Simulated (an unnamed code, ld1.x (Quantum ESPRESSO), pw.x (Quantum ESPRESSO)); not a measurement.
# Equation-of-state test of one TM potential (zirconium (Zr))

ld1.x (Quantum ESPRESSO) 7.5 input, shortened:

```
&input
   title='Zr', zed=40., rel=1, dft='PBESOL', iswitch=3,
   config='[Kr] 4d2 5s2 5p0'
 /
 &inputp
   pseudotype=2, tm=.true., lloc=2,
   nlcc=.true., new_core_ps=.true., rcore=1.55
 /
3
5S  1  0   2.00   0.00  2.50  2.50  0.0
5P  2  1   0.00   0.00  2.95  2.95  0.0
4D  3  2   2.00   0.00  2.75  2.75  0.0
 &test
   configts(1)='4d2 5s2 5p0'
 /
```

Atomic tests: cutoffs needed: 21 Ry and 30 Ry (the cutoffs (Ry, on a coarse ladder) from which the occupation-weighted sum of valence levels, in a spherical-Bessel basis at the reference potential, stays within 10 and 1 mRy of its value at 400 Ry); ghost test: ghost states, extra bound levels that the all-electron valence spectrum of the same l lacks: s at -33.6 eV, p at -4.9 eV; a true bound ghost makes a file unfit for plane-wave use (spherical-Bessel basis up to 400 Ry, 20 bohr box); configuration tests: 1 of 7 tests not solved or not reliable.

Crystal test: bcc Zr in pw.x 7.5, no spin, 13³ k-points, Fermi–Dirac smearing 0.01 Ry, cutoffs 50/200 Ry. The lattice is a test structure that the element need not adopt, and mesh and smearing are coarse.

pw.x input:

```
&control
  calculation='scf', prefix='x', pseudo_dir='./', outdir='./tmp', tstress=.true., disk_io='low'
/
&system
  ibrav=0, nat=1, ntyp=1, ecutwfc=50, ecutrho=200, nbnd=9,
  occupations='smearing', smearing='fd', degauss=0.01
/
&electrons
  conv_thr=1e-09, mixing_beta=0.4, electron_maxstep=70
/
ATOMIC_SPECIES
Zr 1.0 Zr.UPF
CELL_PARAMETERS angstrom
  -1.76986880 1.76986880 1.76986880
  1.76986880 -1.76986880 1.76986880
  1.76986880 1.76986880 -1.76986880
ATOMIC_POSITIONS crystal
Zr 0.0000 0.0000 0.0000
K_POINTS automatic
13 13 13 0 0 0
```

```bash
pw.x < Zr.scf.in > Zr.scf.out
```

Q: How does the run end?

A: It converges; the pressure is 37.76 GPa against -0.86 GPa from all-electron LAPW. This is a poor potential for the solid. Note: ghost states, extra bound levels that the all-electron valence spectrum of the same l lacks: s at -33.6 eV, p at -4.9 eV. A true bound ghost makes a file unfit for plane-wave use. Atomic configuration tests: 1 of 7 tests not solved or not reliable. The log shows:

```
     kinetic-energy cutoff     =      50.0000  Ry
     charge density cutoff     =     200.0000  Ry
     scf convergence threshold =      1.0E-09
     Exchange-correlation= PBESOL
     number of k points=    84  Fermi-Dirac smearing, width (Ry)=  0.0100
     iteration #  1     ecut=    50.00 Ry     beta= 0.40
     total energy              =     -24.93949050 Ry
     estimated scf accuracy    <       2.46805057 Ry
     iteration #  2     ecut=    50.00 Ry     beta= 0.40
     total energy              =     -24.40320135 Ry
     estimated scf accuracy    <       0.69482505 Ry
     iteration #  3     ecut=    50.00 Ry     beta= 0.40
     total energy              =     -24.90983387 Ry
     estimated scf accuracy    <       1.46155056 Ry
     iteration #  4     ecut=    50.00 Ry     beta= 0.40
     total energy              =     -24.40658997 Ry
     estimated scf accuracy    <       1.77480910 Ry
     [... 13 iterations left out ...]
     iteration # 18     ecut=    50.00 Ry     beta= 0.40
     total energy              =     -24.57011105 Ry
     estimated scf accuracy    <       0.00000004 Ry
     iteration # 19     ecut=    50.00 Ry     beta= 0.40
     total energy              =     -24.57011105 Ry
     estimated scf accuracy    <          1.5E-09 Ry
     iteration # 20     ecut=    50.00 Ry     beta= 0.40
     total energy              =     -24.57011105 Ry
     estimated scf accuracy    <          1.5E-09 Ry
     iteration # 21     ecut=    50.00 Ry     beta= 0.40
     the Fermi energy is     7.8513 ev
!    total energy              =     -24.57011105 Ry
     estimated scf accuracy    <          3.3E-11 Ry
     smearing contrib. (-TS)   =      -0.01393332 Ry
     The total energy is F=E-TS. E is the sum of the following terms:
     one-electron contribution =       4.12908554 Ry
     hartree contribution      =       1.47435554 Ry
     xc contribution           =     -21.45479539 Ry
     ewald contribution        =      -8.70482342 Ry
     convergence has been achieved in  21 iterations
          total   stress  (Ry/bohr**3)                   (kbar)     P=      377.59
```

Run time: one of the runs behind this took 2.5 s of wall time on one thread of Arm Neoverse V1. The machine was shared, so the time is rough.
